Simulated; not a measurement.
Molecular dynamics on a 2×2×1 supercell (12 atoms) of PtSe2 (CdI2 type), relaxed with r2SCAN+rVV10. Forces come from PBEsol: a Nosé-Hoover thermostat at fixed volume, 1000 K, steps of 1.5 fs. Spin polarisation is off, nuclei are classical, and the run is far too short for thermal averages.

```yaml
crystal:
  lattice:
    - [7.4573007275, 0.0, 0.0]
    - [-3.7286503637, 6.4582118736, 0.0]
    - [0.0, 0.0, 5.2771566385]
  atoms:
    - { symbol: Pt, position: [0.0, 0.0, 0.0] }
    - { symbol: Se, position: [0.1666666667, 0.3333333333, 0.2462188963] }
    - { symbol: Se, position: [0.3333333333, 0.1666666667, 0.7537811037] }
    - { symbol: Pt, position: [0.0, 0.5, 0.0] }
    - { symbol: Se, position: [0.1666666667, 0.8333333333, 0.2462188963] }
    - { symbol: Se, position: [0.3333333333, 0.6666666667, 0.7537811037] }
    - { symbol: Pt, position: [0.5, 0.0, 0.0] }
    - { symbol: Se, position: [0.6666666667, 0.3333333333, 0.2462188963] }
    - { symbol: Se, position: [0.8333333333, 0.1666666667, 0.7537811037] }
    - { symbol: Pt, position: [0.5, 0.5, 0.0] }
    - { symbol: Se, position: [0.6666666667, 0.8333333333, 0.2462188963] }
    - { symbol: Se, position: [0.8333333333, 0.6666666667, 0.7537811037] }
kpoints:
  mp_grid: { grid: [3, 3, 4] }
hamiltonian:
  xc: pbesol
scf:
  occupations: { method: fermi_dirac, width: 0.086 }
md:
  ensemble: nvt_nose_hoover
  temperature: 1000
  timestep: 1.5
  n_steps: 40
  initial_velocities: maxwell_boltzmann
  seed: 7911
```

Run as `dft run input.yaml --threads 4 --pin off --max-ram 3686MiB --backend cpu --events-out ev --progress --plain --runs-dir out`. It ended after 7.6 min on 4 threads of Arm Neoverse V1, on a shared host, load about 0.9 per core; peak host memory 1.3 GiB.

```csv
step,t (fs),T (K),free energy F from step 0 (meV/atom),kinetic energy (meV/atom),largest force (eV/Å)
0,0,1000,0.0,118.5,0.08
1,1.5,998,0.2,118.3,0.16
2,3,991,1.0,117.5,0.30
3,4.5,979,2.5,116.0,0.45
4,6,961,4.7,113.8,0.60
5,7.5,937,7.5,111.0,0.76
6,9,908,10.9,107.6,0.91
7,10.5,874,14.9,103.6,1.07
8,12,836,19.5,99.1,1.22
9,13.5,794,24.5,94.0,1.37
10,15,748,30.0,88.6,1.52
11,16.5,699,35.8,82.8,1.68
12,18,647,42.0,76.7,1.85
13,19.5,595,48.3,70.4,2.01
14,21,541,54.7,64.1,2.17
15,22.5,487,61.2,57.7,2.32
16,24,434,67.5,51.5,2.46
17,25.5,383,73.6,45.4,2.59
18,27,335,79.5,39.7,2.71
19,28.5,289,84.9,34.3,2.81
20,30,248,89.9,29.4,2.90
21,31.5,211,94.4,25.0,2.97
22,33,179,98.2,21.3,3.03
23,34.5,153,101.4,18.2,3.06
24,36,133,103.9,15.8,3.08
25,37.5,119,105.6,14.1,3.08
26,39,111,106.6,13.2,3.05
27,40.5,109,106.9,13.0,3.01
28,42,114,106.4,13.5,2.96
29,43.5,124,105.3,14.6,2.88
30,45,139,103.6,16.5,2.79
31,46.5,159,101.3,18.9,2.69
32,48,184,98.5,21.8,2.57
33,49.5,213,95.3,25.2,2.45
34,51,245,91.7,29.0,2.31
35,52.5,280,87.9,33.1,2.17
36,54,316,83.8,37.5,2.03
```

The temperature starts at 1000 K, is lowest at step 27 (109 K, 40.5 fs) and ends at 316 K. The thermostat hasn't had time to restore it. The atoms start on their lattice sites with kinetic energy alone, so much of it first passes into potential energy. By the last step the atoms have moved 0.13 Å in the root mean square, the drift of the whole cell taken out, 0.27 Å at most. The job's limit cut the run after 36 of 40 steps.

Positions (Å) and forces (eV/Å) at step 36:
```
Pt   0.001   0.038  -0.018     0.486  -0.483   0.469
Se   0.205   2.264   1.461    -1.307  -0.912  -0.748
Se   1.866   1.022   3.943    -0.659   0.264  -0.446
Pt  -1.864   3.204   0.057     0.410  -0.193  -0.155
Se  -1.830   5.294   1.267    -0.524   1.205   0.474
Se  -0.080   4.357   4.159     0.446  -0.804  -1.807
Pt   3.665   0.040  -0.066     1.295  -0.454   1.294
Se   3.785   2.125   1.200    -1.020   0.022   0.879
Se   5.607   1.103   3.995     0.104   0.000  -0.273
Pt   1.835   3.178  -0.085     0.370   0.791   1.632
Se   1.941   5.468   1.279    -0.715  -0.553  -0.063
Se   3.648   4.196   4.078     1.115   1.118  -1.258
```
